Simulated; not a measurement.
# BAs: band gap under strain

Aim: follow the gap of zincblende BAs through these states: +5.8 % biaxial strain in the (111) plane, free along [111]; -5.0 % biaxial strain in x and y, z held; -0.8 % equal strain in all directions. The table at the end shows which levels were run.

Program: an electronic-structure code. PAW datasets, plane waves. Calculated at 0 K for a non-magnetic cell.

### Step 1. The structure to begin with

The unstrained cell was relaxed with r2SCAN; in each strained cell the atoms were relaxed again with r2SCAN. Names of k-points are those of the unstrained zone, where strain can split equivalent points. First state: +5.8 % biaxial strain in the (111) plane, free along [111].

It is trigonal, R3m (No. 160); conventional cell a = 3.577 Å, c = 8.199 Å, 15.15 Å³ an atom. Around B lie 4 As at 2.07–2.17 Å; around As lie 4 B at 2.07–2.17 Å.

As a file:

```cif
data_structure
_symmetry_space_group_name_H-M 'R3m:H'
_symmetry_Int_Tables_number 160
_cell_length_a 3.5775
_cell_length_b 3.5775
_cell_length_c 8.1989
_cell_angle_alpha 90.000
_cell_angle_beta 90.000
_cell_angle_gamma 120.000
_cell_volume 90.87
loop_
_atom_site_label
_atom_site_type_symbol
_atom_site_symmetry_multiplicity
_atom_site_Wyckoff_symbol
_atom_site_fract_x
_atom_site_fract_y
_atom_site_fract_z
_atom_site_occupancy
B1 B 3 a 0.33333 0.66667 0.66527 1
As1 As 3 a 0.33333 0.66667 0.91807 1
```

### Step 2. +5.8 % biaxial strain in the (111) plane, free along [111]: PBE

input.yaml reads:

```yaml
crystal:
  lattice:
    - [-0.1085477271, 2.4210914513, 2.4210914513]
    - [2.4210914513, -0.1085477271, 2.4210914513]
    - [2.4210914513, 2.4210914513, -0.1085477271]
  atoms:
    - { symbol: B, position: [-0.0013991196, -0.0013991196, -0.0013991196] }
    - { symbol: As, position: [0.2513991196, 0.2513991196, 0.2513991196] }
kpoints:
  mp_grid: { grid: [10, 10, 10] }
  band_path:
    path:
      - [0.0, 0.0, 0.0]
      - [-0.5, -0.5, 0.0]
      - [-0.375, -0.375, 0.25]
      - [-0.375, 0.0, 0.375]
      - [0.0, 0.0, 0.5]
      - [-0.5, -0.25, 0.25]
      - [-0.005208, 0.447917, 0.447917]
    npoints: 1
hamiltonian:
  xc: pbe
scf:
  occupations: { method: fermi_dirac, width: 0.02 }
  n_extra_bands: 4
output:
  forces: true
  stress: true
  eigenvalues: true
  write_density: true
  write_potential: true
  elf: true
  volumetric_format: npy
```

Started as:

```bash
> dft run input.yaml --threads 4 --pin off --max-ram 3686MiB --backend cpu --events-out ev --progress --plain --runs-dir out
```

Standard output:

```text
Warning: RAYON_NUM_THREADS=4 ignored (pool sized by the plan → 4); use --threads N
scf.n_extra_bands = 4 over 9 filled bands (N_el = 18.0): the run solves 13 bands
Engine: dft, x86_64-unknown-linux-gnu
Pseudopotentials: kind: paw
Pseudopotential: B, paw, valence charge 3, recommended cutoff 420 eV (normal), B.paw
Pseudopotential: As, paw, valence charge 15, recommended cutoff 420 eV (normal), As.paw
Functional definition: PBE
  parameter kappa = 0.804
  parameter beta = 0.06672455060314922
  exchange = pbe_x(kappa = kappa, mu = beta*pi^2/3)
  correlation = pbe_c(beta = beta)
Crystal: 2 atoms, lattice volume = 30.291 Å³
Basis set: ecut = 420 eV, 585 PW (Γ), exchange–correlation on 48×48×48 points (8 copies of the dense FFT grid, shifted against one another)
Bands: 13, of which v1, the nominal top of the filled ones, is band 9 counted from 1 (8 counted from 0)
Symmetry: 6 space group operations
Space group: R3m (ITA 160), of the structure as read, at distance tolerance 3.1e-5 Å
k-points: 116 of 1000 (time reversal used)
Non-local potential: B, projectors of the file, l = 0: 2, l = 1: 2, l = 2: 1
Non-local potential: As, projectors of the file, l = 0: 2, l = 1: 2, l = 2: 3, l = 3: 1
PAW form: soft (Blöchl's): semilocal exchange-correlation on the pseudo side does not see the compensation charge
PAW one-centre angular grid: B, 110 points (default); XC on 64 Gauss nodes
PAW one-centre angular grid: As, 590 points (default); XC on 64 Gauss nodes
Initial density: superposition of atomic densities (neutral atoms: chi_scale 0, normalization atom), corrected by the library's trained network
Initial wavefunctions: pseudopotential atomic-orbital guess
Functional: x = pbe(κ = 0.804, μ = 0.2195149727645171), c = pbe(β = 0.06672455060314922)
SCF iter   1: F=—  HF=-5011.959501 eV  |F-HF|=—  |Δ(HF+E_count)|=         —  Δρ=8.40e-4  dr2=7.51e-5  ethr=1.77e-3  ⟨swp⟩=6.0  Hψ=8490  notcnv=0
preconditioner: auto → none  [insulator: Δε(μ)=1.002 eV  Ē_g=11.581 eV  σ=0.020 eV  W_gap=1.00  n_scr=8 (ndim 8)  ℏωp=19.1 eV  f_vac=0.004  D(μ)=0.00/eV (n_scr^D=0)  ε∞_Penn≈3.7]
SCF iter   2: F=—  HF=-5011.959569 eV  |F-HF|=—  |Δ(HF+E_count)|=   6.81e-5  Δρ=4.40e-4  dr2=3.20e-5  ethr=4.17e-7  ⟨swp⟩=2.2  Hψ=3573  notcnv=0
SCF iter   3: F=—  HF=-5011.959612 eV  |F-HF|=—  |Δ(HF+E_count)|=   4.26e-5  Δρ=1.95e-4  dr2=8.69e-6  ethr=1.78e-7  ⟨swp⟩=2.0  Hψ=2552  notcnv=0
SCF iter   4: F=—  HF=-5011.959618 eV  |F-HF|=—  |Δ(HF+E_count)|=   5.59e-6  Δρ=5.21e-5  dr2=5.26e-7  ethr=4.83e-8  ⟨swp⟩=2.0  Hψ=1851  notcnv=0
SCF iter   5: F=—  HF=-5011.959618 eV  |F-HF|=—  |Δ(HF+E_count)|=   4.14e-7  Δρ=1.63e-5  dr2=1.05e-7  ethr=2.92e-9  ⟨swp⟩=2.0  Hψ=2552  notcnv=0
SCF iter   6: F=-5011.959618 eV  HF=-5011.959618 eV  |F-HF|=2.78e-9  |Δ(HF+E_count)|=   2.34e-8  Δρ=4.35e-6  dr2=5.07e-9  ethr=5.56e-10  ⟨swp⟩=7.4  Hψ=7998  notcnv=0
SCF 1 converged in 6 iterations: F = -5011.959618 eV  dr2 = 5.07e-9
NSCF: frozen V_eff on 7 k-points
SCF converged after 6 iterations
Free energy (F): -5011.959618 eV
Harris-Foulkes:  -5011.959618 eV  (|F-HF|=2.78e-9)
Internal energy: -5011.959618 eV  (E = F + TS)
E sigma→0 (E₀):  -5011.959618 eV
Fermi energy:    10.142428 eV
--- Per-component energies (eV) ---
  E_band       = -234.636478
  E_kinetic    = 147.757292
  E_local      = -1787.345124  (includes V_loc(G=0)·N_el)
  E_nonlocal   = -657.944412
  E_hartree    = 975.705179
  E_xc         = -109.821890
  E_vxc        = -115.528683  (∫ρ·V_xc dr)
  E_paw        = -1915.148212  (= ΣΔE_a)
  E_vpaw       = 227.016405  (= ΣTr[D̂ρ^β])
  E_aug_tail   = 0.000005  (compensation charges beyond the density's cutoff)
  E_ewald      = -1665.162456
  E_smearing   = -0.000000  (= −TS)
  E_closure    = 0.000000  (closes the sum)
  Σ components = -5011.959618   (vs F -5011.959618, Δ=0.00e0)
--- Forces (eV/Å), atoms counted from 1 ---
  atom   1  B     -0.03043878    -0.03043878    -0.03043878
  atom   2  As     0.03043909     0.03043909     0.03043909
  max |Σ_I F_I| component: 3.02e-7 eV/Å
--- Stress (GPa, compression-positive) ---
       -8.903537       5.373175       5.373175
        5.373175      -8.903537       5.373175
        5.373175       5.373175      -8.903537
  P = ⅓ Tr σ = -8.9035 GPa (-89.035 kbar)
--- Band table (eV; the first three rows and the last of 116) ---
  k-point 0: bands = ["-26.1740", "-26.1740", "-26.1665", "-26.1552", "-26.1552", "-4.9794", "9.4315", "9.4315", "9.6580", "12.2080", "12.3516", "12.3516", "14.0778"]
  k-point 1: bands = ["-26.1737", "-26.1735", "-26.1662", "-26.1554", "-26.1550", "-4.8365", "8.0314", "9.1954", "9.3822", "12.3320", "12.6917", "13.3466", "14.4648"]
  k-point 2: bands = ["-26.1731", "-26.1722", "-26.1654", "-26.1558", "-26.1542", "-4.4177", "5.8331", "8.7400", "8.8873", "12.2763", "13.3571", "14.1145", "15.9229"]
  k-point 115: bands = ["-26.1715", "-26.1715", "-26.1655", "-26.1502", "-26.1502", "-2.0312", "1.4679", "7.4968", "7.4968", "10.8596", "13.8819", "13.8819", "17.8331"]
```

Run time: 2.5 s. Hardware: 4 threads of an x86-64 CPU, shared host; peak memory 0.44 GiB.

PBE gives an indirect gap of 1.00 eV, from Γ to (-0.01, 0.45, 0.45); the least direct gap is 2.55 eV.

Band energies at the special points (eV, zero at the top of v, the last band that the electrons fill by count):

```
point    v−1      v     c   c+1
    Γ  -0.23   0.00  2.55  2.69
    X  -4.08  -3.47  1.00  1.83
    U  -5.35  -3.50  1.57  5.72
    K  -5.48  -2.98  2.33  4.52
    L  -1.67  -1.62  2.17  4.33
    W  -5.00  -4.73  4.70  5.22
```

The maps below are laid out on this run's own conventional cell (a, b, c = 3.577, 3.577, 8.199 Å).

Density in a lattice plane of the grid's cell (edges 3.58 and 8.20 Å, at 0.333 of the third edge), which holds B and As.

Ten even steps from '0' (0.03 e/Å³) to '9' (23.86 e/Å³):
```
0000000000
0000000000
0000000000
0000000000
0000000000
0000000000
0000001200
0000018920
0000005610
0000000000
0000000000
0000000000
0000000000
0000000000
0000000000
0000000000
0000000000
0000000000
0000000000
0000000000
```
Columns run along the first of these edges and rows up along the second, over one cell in 10 and 20 even steps from the bottom left corner. Atoms in the plane (fractional): B at (0.67, 0.33), As at (0.67, 0.58).

ELF in the same plane.

Ten even steps from '0' (0.01) to '9' (0.88):
```
8998610014
6887410003
4554200001
2332100000
2232223322
5445666666
8557875467
7557751137
5325652246
3002567775
1001489985
3112478875
6546750037
8667871059
7656886578
5445544444
2333110011
1332100000
4665200001
7998510003
```
Columns run along the first of these edges and rows up along the second, over one cell in 10 and 20 even steps from the bottom left corner. Atoms in the plane (fractional): B at (0.67, 0.33), As at (0.67, 0.58).

Both are smooth fields of the valence electrons: close to the nuclei they are not physical.

Maxima of ELF outside the ion cores: 0.91 on the B–As line, 0.8 Å from B.

### Step 3. +5.8 % biaxial strain in the (111) plane, free along [111]: r2SCAN

Edit input.yaml of step 2 so:

```diff
@@ -21,5 +21,5 @@
 hamiltonian:
-  xc: pbe
+  xc: r2scan
 scf:
-  occupations: { method: fermi_dirac, width: 0.02 }
+  occupations: { method: fixed }
   n_extra_bands: 4
@@ -29,5 +29 @@
   eigenvalues: true
-  write_density: true
-  write_potential: true
-  elf: true
-  volumetric_format: npy
```

Started as:

```bash
> dft run input.yaml --threads 4 --pin off --max-ram 3686MiB --backend cpu --events-out ev --progress --plain --runs-dir out
```

Standard output, shortened:

```text
Warning: RAYON_NUM_THREADS=4 ignored (pool sized by the plan → 4); use --threads N
scf.n_extra_bands = 4 over 9 filled bands (N_el = 18.0): the run solves 13 bands
[...]
[... 1 set-up line as earlier in the session ...]
Pseudopotential: B, paw, valence charge 3, recommended cutoff 500 eV (meta_gga), B.paw
Pseudopotential: As, paw, valence charge 15, recommended cutoff 500 eV (meta_gga), As.paw
Functional definition: r2SCAN
[...]
Crystal: 2 atoms, lattice volume = 30.291 Å³
Basis set: ecut = 500 eV, 765 PW (Γ), exchange–correlation on 100×100×100 points (64 copies of the dense FFT grid, shifted against one another)
Bands: 13, of which v1, the nominal top of the filled ones, is band 9 counted from 1 (8 counted from 0)
[... 2 set-up lines as earlier in the session ...]
k-points: 116 of 1000 (time reversal used)
[...]
SCF iter   1: F=—  HF=-5021.138759 eV  |F-HF|=—  |Δ(HF+E_count)|=         —  Δρ=5.75e-3  dr2=1.20e-2  dr2_τ=6.92e-2  ethr=1.77e-3  ⟨swp⟩=4.2  Hψ=7411  notcnv=0  defer=139
[...]
SCF iter   6: F=-5021.156593 eV  HF=-5021.156593 eV  |F-HF|=6.58e-9  |Δ(HF+E_count)|=   1.45e-8  Δρ=7.99e-6  dr2=8.52e-9  dr2_τ=2.34e-10  ethr=1.86e-10  ⟨swp⟩=6.0  Hψ=6737  notcnv=0
[...]
NSCF: frozen V_eff on 7 k-points
SCF converged after 6 iterations
Free energy (F): -5021.156593 eV
[...]
E sigma→0 (E₀):  -5021.156593 eV
Fermi energy:    9.560781 eV
[...]
--- Forces (eV/Å), atoms counted from 1 ---
  atom   1  B     -0.00110955    -0.00110955    -0.00110955
  atom   2  As     0.00109724     0.00109724     0.00109724
[...]
--- Stress (GPa, compression-positive) ---
      -11.074893       5.549822       5.549822
        5.549822     -11.074893       5.549822
        5.549822       5.549822     -11.074893
  P = ⅓ Tr σ = -11.0749 GPa (-110.749 kbar)
--- Band table (eV; the first three rows and the last of 116) ---
  k-point 0: bands = ["-27.0672", "-27.0672", "-27.0615", "-27.0437", "-27.0437", "-5.8023", "9.3247", "9.3247", "9.5608", "12.3555", "12.4173", "12.4173", "14.2991"]
[...]
```

Run time: 5.4 s. Hardware: 4 threads of an x86-64 CPU, shared host; peak memory 0.51 GiB.

The r2SCAN gap is 1.17 eV and indirect (Γ to (-0.01, 0.45, 0.45)), with 2.79 eV as the least direct one.

Stress along x, y, z: -11.07, -11.07, -11.07 GPa (compression positive); off the diagonal xy, xz, yz: 5.55, 5.55, 5.55 GPa.

### Step 4. +5.8 % biaxial strain in the (111) plane, free along [111]: HSE06

Edit input.yaml of step 3 so:

```diff
@@ -9,3 +9,3 @@
 kpoints:
-  mp_grid: { grid: [10, 10, 10] }
+  mp_grid: { grid: [6, 6, 6] }
   band_path:
@@ -21,3 +21,3 @@
 hamiltonian:
-  xc: r2scan
+  xc: hse06
 scf:
@@ -29 +29,5 @@
   eigenvalues: true
+  write_density: true
+  write_potential: true
+  elf: true
+  volumetric_format: npy
```

Started as:

```bash
> dft run input.yaml --threads 4 --pin off --max-ram 3686MiB --backend cpu --events-out ev --progress --plain --runs-dir out
```

Standard output, shortened:

```text
Warning: output.stress: scf.convergence.dr2_threshold = 1e-7 eV (the SCF's general default) is looser than the 2e-10 eV advised for a printed stress (1e-10 eV for each atom of the cell: 2). What an SCF threshold leaves in a stress goes as its square root, and in the free energy as the [...]
Warning: output.stress: scf.exx.energy_threshold = 1e-6 eV is looser than the 2e-8 eV advised for a stress under a hybrid functional (1e-8 eV for each atom of the cell: 2). Every SCF of the exchange loop can meet its threshold on dr2 while the loop round them stops early: no threshold on [...]
Warning: RAYON_NUM_THREADS=4 ignored (pool sized by the plan → 4); use --threads N
scf.n_extra_bands = 4 over 9 filled bands (N_el = 18.0): the run solves 13 bands
[...]
[... 3 set-up lines as earlier in the session ...]
Functional definition: HSE06
[...]
davidson cushion auto → on  (no smearing: the cushion is to keep the highest requested band from converging to the state above it; pin scf.eigensolver.cushion to override)
[...]
hybrid outer 2: dexx = +2.152e-7 eV, tail = 9.92e-9 eV, Δε = 1.30e-3 eV (about 4.26e-5 eV left of the loop's levels), ΔF = 3.62e-4 eV/Å (tail 1.65e-4)
NSCF: frozen V_eff on 7 k-points
hybrid SCF converged: 2 outer / 12 inner (+2 warm-up), last move |dexx| = 2.15e-7 eV, tail = 9.92e-9 eV
Stability not checked: this state was not tested for a lower state beside it, because the functional holds exact exchange (a hybrid, or Hartree-Fock), whose exchange loop this test does not read (fock_operator; see scf.lower_state_search)
Free energy (F): -5013.269281 eV
Frozen-core exchange: fock
[...]
E sigma→0 (E₀):  -5013.269281 eV
Fermi energy:    9.268475 eV
[...]
--- Forces (eV/Å), atoms counted from 1 ---
  atom   1  B     -0.01466768    -0.01466768    -0.01466768
  atom   2  As     0.01470948     0.01470948     0.01470948
[...]
--- Stress (GPa, compression-positive) ---
      -12.239219       5.634778       5.634778
        5.634778     -12.239219       5.634778
        5.634778       5.634778     -12.239219
  P = ⅓ Tr σ = -12.2392 GPa (-122.392 kbar)
--- Band table (eV; the first three rows and the last of 32) ---
  k-point 0: bands = ["-30.0523", "-30.0523", "-30.0461", "-30.0297", "-30.0297", "-6.8385", "9.0605", "9.0605", "9.2685", "12.7598", "12.7770", "12.7770", "14.7252"]
[...]
```

Run time: 47 s. Hardware: 4 threads of an x86-64 CPU, shared host; peak memory 1.2 GiB.

The HSE06 gap is 1.65 eV and indirect (Γ to (-0.01, 0.45, 0.45)), with 3.49 eV as the least direct one.

### Step 5. -5.0 % biaxial strain in x and y, z held: PBE

Space group I-4m2 (No. 119), tetragonal; conventional cell a = 3.215 Å, c = 4.784 Å, 12.36 Å³ an atom. Near B stand 4 As at 2.00 Å; near As stand 4 B at 2.00 Å.

input.yaml reads:

```yaml
crystal:
  lattice:
    - [0.0, 2.273470158, 2.3918676044]
    - [2.273470158, 0.0, 2.3918676044]
    - [2.273470158, 2.273470158, 0.0]
  atoms:
    - { symbol: B, position: [0.0, 0.0, 0.0] }
    - { symbol: As, position: [0.25, 0.25, 0.25] }
kpoints:
  mp_grid: { grid: [10, 10, 10] }
  band_path:
    path:
      - [0.0, 0.0, 0.0]
      - [-0.5, -0.5, 0.0]
      - [-0.375, -0.375, 0.25]
      - [-0.375, 0.0, 0.375]
      - [0.0, 0.0, 0.5]
      - [-0.5, -0.25, 0.25]
      - [0.0, 0.403646, 0.403646]
    npoints: 1
hamiltonian:
  xc: pbe
scf:
  occupations: { method: fermi_dirac, width: 0.02 }
  n_extra_bands: 4
output:
  forces: true
  stress: true
  eigenvalues: true
  write_density: true
  write_potential: true
  elf: true
  volumetric_format: npy
```

Started as:

```bash
> dft run input.yaml --threads 4 --pin off --max-ram 3686MiB --backend cpu --events-out ev --progress --plain --runs-dir out
```

Standard output:

```text
Warning: RAYON_NUM_THREADS=4 ignored (pool sized by the plan → 4); use --threads N
scf.n_extra_bands = 4 over 9 filled bands (N_el = 18.0): the run solves 13 bands
[... 9 set-up lines as earlier in the session ...]
Crystal: 2 atoms, lattice volume = 24.726 Å³
Basis set: ecut = 420 eV, 491 PW (Γ), exchange–correlation on 48×48×48 points (8 copies of the dense FFT grid, shifted against one another)
Bands: 13, of which v1, the nominal top of the filled ones, is band 9 counted from 1 (8 counted from 0)
Symmetry: 8 space group operations
Space group: I-4m2 (ITA 119), of the structure as read, at distance tolerance 2.9e-5 Å
k-points: 102 of 1000 (time reversal used)
[... 8 set-up lines as earlier in the session ...]
SCF iter   1: F=—  HF=-5011.902411 eV  |F-HF|=—  |Δ(HF+E_count)|=         —  Δρ=1.39e-3  dr2=4.14e-4  ethr=1.77e-3  ⟨swp⟩=5.9  Hψ=7426  notcnv=0
preconditioner: auto → none  [insulator: Δε(μ)=0.676 eV  Ē_g=13.192 eV  σ=0.020 eV  W_gap=1.00  n_scr=8 (ndim 8)  ℏωp=21.1 eV  f_vac=0.000  D(μ)=0.00/eV (n_scr^D=0)  ε∞_Penn≈3.6]
SCF iter   2: F=—  HF=-5011.902553 eV  |F-HF|=—  |Δ(HF+E_count)|=   1.41e-4  Δρ=7.11e-4  dr2=8.72e-5  ethr=2.30e-6  ⟨swp⟩=2.0  Hψ=3332  notcnv=0
SCF iter   3: F=—  HF=-5011.902580 eV  |F-HF|=—  |Δ(HF+E_count)|=   2.75e-5  Δρ=3.09e-4  dr2=1.54e-5  ethr=4.84e-7  ⟨swp⟩=2.0  Hψ=2237  notcnv=0
SCF iter   4: F=—  HF=-5011.902598 eV  |F-HF|=—  |Δ(HF+E_count)|=   1.82e-5  Δρ=6.01e-5  dr2=6.10e-7  ethr=8.57e-8  ⟨swp⟩=2.0  Hψ=1719  notcnv=0
iter 5 did not close the SCF: its close was put off for the readings that it lacked (scf_convergence_deferred on its scf_iter line)
SCF iter   5: F=-5011.902598 eV  HF=-5011.902598 eV  |F-HF|=2.87e-8  |Δ(HF+E_count)|=   4.06e-9  Δρ=2.08e-5  dr2=9.01e-8  ethr=3.39e-9  ⟨swp⟩=2.0  Hψ=2244  notcnv=0
SCF iter   6: F=-5011.902598 eV  HF=-5011.902598 eV  |F-HF|=1.95e-9  |Δ(HF+E_count)|=   6.49e-8  Δρ=4.32e-6  dr2=4.05e-9  ethr=5.01e-10  ⟨swp⟩=5.0  Hψ=7144  notcnv=0
SCF 1 converged in 6 iterations: F = -5011.902598 eV  dr2 = 4.05e-9
NSCF: frozen V_eff on 7 k-points
SCF converged after 6 iterations
Free energy (F): -5011.902598 eV
Harris-Foulkes:  -5011.902598 eV  (|F-HF|=1.95e-9)
Internal energy: -5011.902598 eV  (E = F + TS)
E sigma→0 (E₀):  -5011.902598 eV
Fermi energy:    13.264692 eV
--- Per-component energies (eV) ---
  E_band       = -185.843224
  E_kinetic    = 156.567085
  E_local      = -1607.074722  (includes V_loc(G=0)·N_el)
  E_nonlocal   = -657.573952
  E_hartree    = 907.492104
  E_xc         = -113.053853
  E_vxc        = -119.797626  (∫ρ·V_xc dr)
  E_paw        = -1915.347316  (= ΣΔE_a)
  E_vpaw       = 227.049851  (= ΣTr[D̂ρ^β])
  E_aug_tail   = 0.000005  (compensation charges beyond the density's cutoff)
  E_ewald      = -1782.911950
  E_smearing   = -0.000000  (= −TS)
  E_closure    = 0.000000  (closes the sum)
  Σ components = -5011.902598   (vs F -5011.902598, Δ=0.00e0)
--- Forces (eV/Å), atoms counted from 1 ---
  atom   1  B      0.00000000     0.00000000     0.00000000
  atom   2  As     0.00000000    -0.00000000    -0.00000000
  max |Σ_I F_I| component: 3.49e-16 eV/Å
--- Stress (GPa, compression-positive) ---
       23.685035      -0.000000       0.000000
       -0.000000      23.685035       0.000000
       -0.000000       0.000000      11.376754
  P = ⅓ Tr σ = 19.5823 GPa (195.823 kbar)
--- Band table (eV; the first three rows and the last of 102) ---
  k-point 0: bands = ["-23.2146", "-23.2050", "-23.2050", "-23.1789", "-23.1741", "-3.5784", "12.3814", "12.9354", "12.9354", "16.0706", "16.0706", "16.3964", "18.6563"]
  k-point 1: bands = ["-23.2134", "-23.2045", "-23.2040", "-23.1790", "-23.1739", "-3.3989", "11.2499", "12.2569", "12.6148", "16.3289", "16.5264", "16.8571", "19.3519"]
  k-point 2: bands = ["-23.2105", "-23.2033", "-23.2015", "-23.1791", "-23.1731", "-2.8675", "8.7614", "11.5503", "12.0276", "16.2971", "17.3694", "17.4996", "20.7411"]
  k-point 101: bands = ["-23.2206", "-23.1835", "-23.1835", "-23.1813", "-23.1719", "0.8069", "3.3764", "8.6175", "8.6175", "14.4728", "14.5924", "25.0797", "25.0797"]
```

Run time: 2.2 s. Hardware: 4 threads of an x86-64 CPU, shared host; peak memory 0.41 GiB.

The PBE gap is 0.67 eV and indirect (Γ to (0.00, 0.40, 0.40)), with 3.14 eV as the least direct one.

Near the gap, in eV above the top of the last filled band v; c is the band after it:

```
point    v−1      v     c   c+1
    Γ   0.00   0.00  3.14  3.14
    X  -4.32  -4.32  1.54  1.66
    U  -6.80  -3.65  2.28  6.23
    K  -6.77  -4.20  1.60  5.33
    L  -2.51  -1.83  2.86  4.72
    W  -6.25  -5.97  5.31  6.39
```

(Continued in part 2 of 2.)
